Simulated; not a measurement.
Computed with an electronic-structure code, DFT PBE, scalar-relativistic, plane waves, PAW. All cells share a 420 eV cutoff and Γ-centred k meshes spaced at most about 0.3 Å⁻¹ (about 0.25 or finer for metals, 2π included). No spin polarisation.

These are static total energies at zero pressure.

Question: Order these relaxed structures of ZnGe₂N₂ by energy, lowest first, with the energy over the lowest of them.
A.

```
Zn Ge N
1.0
     6.37627   -2.99554    0.00000
     6.37627    2.99554    0.00000
     0.00000    0.00000    5.24798
Zn Ge N
2 4 4
Direct
  0.13888 0.86112 0.29314
  0.86112 0.13888 0.79314
  0.33763 0.04900 0.31055
  0.95100 0.66237 0.31055
  0.66237 0.95100 0.81055
  0.04900 0.33763 0.81055
  0.35765 0.12762 0.64488
  0.87238 0.64235 0.64488
  0.64235 0.87238 0.14488
  0.12762 0.35765 0.14488
```

B.

```
Zn Ge N
1.0
     2.59785   -1.57946    0.00000
     2.59785    1.57946    0.00000
    -0.75265    0.00000    9.00855
Zn Ge N
1 2 2
Cartesian
  2.5978 -0.4235 0.0000
  0.4910 0.1064 2.5837
  3.9520 0.1064 6.4249
  3.9252 0.2057 1.4709
  0.5179 0.2057 7.5376
```

C.

```
Zn Ge N
1.0
     1.40542   -9.35283    0.00000
     1.40542    9.35283    0.00000
     0.00000    0.00000    2.86437
Zn Ge N
1 2 2
Direct
  0.00000 0.00000 0.00000
  0.82318 0.17682 0.00000
  0.17682 0.82318 0.00000
  0.65372 0.34628 0.50000
  0.34628 0.65372 0.50000
```

D.

```
Zn Ge N
1.0
    -2.84753    4.46807    2.76934
     2.84753   -4.46807    2.76934
     2.84753    4.46807   -2.76934
Zn Ge N
2 4 4
Direct
  0.75000 0.75000 0.00000
  0.25000 0.25000 0.00000
  0.84388 0.46152 0.30540
  0.15612 0.53848 0.69460
  0.34388 0.03848 0.38236
  0.65612 0.96152 0.61764
  0.65202 0.62816 0.28018
  0.34798 0.37184 0.71983
  0.15202 0.87184 0.02386
  0.84798 0.12816 0.97614
```

Answer: A (0 meV/atom), D (52 meV/atom), B (115 meV/atom), C (564 meV/atom). Forms: A Cmc2_1; D Ibam; B C2; C Cmmm. All come from invented guesses. Even the lowest of the cells shown lies +0.20 eV/atom against the elements.

No dispersion correction is applied, so the spacing and binding between layers, chains or molecules are poorly described (C2, Cmmm), and this can change margins and order among such cells. Cells relaxed within their symmetry can be saddle points. Some types were kept out of the candidates beforehand, so the set may lack a known form.
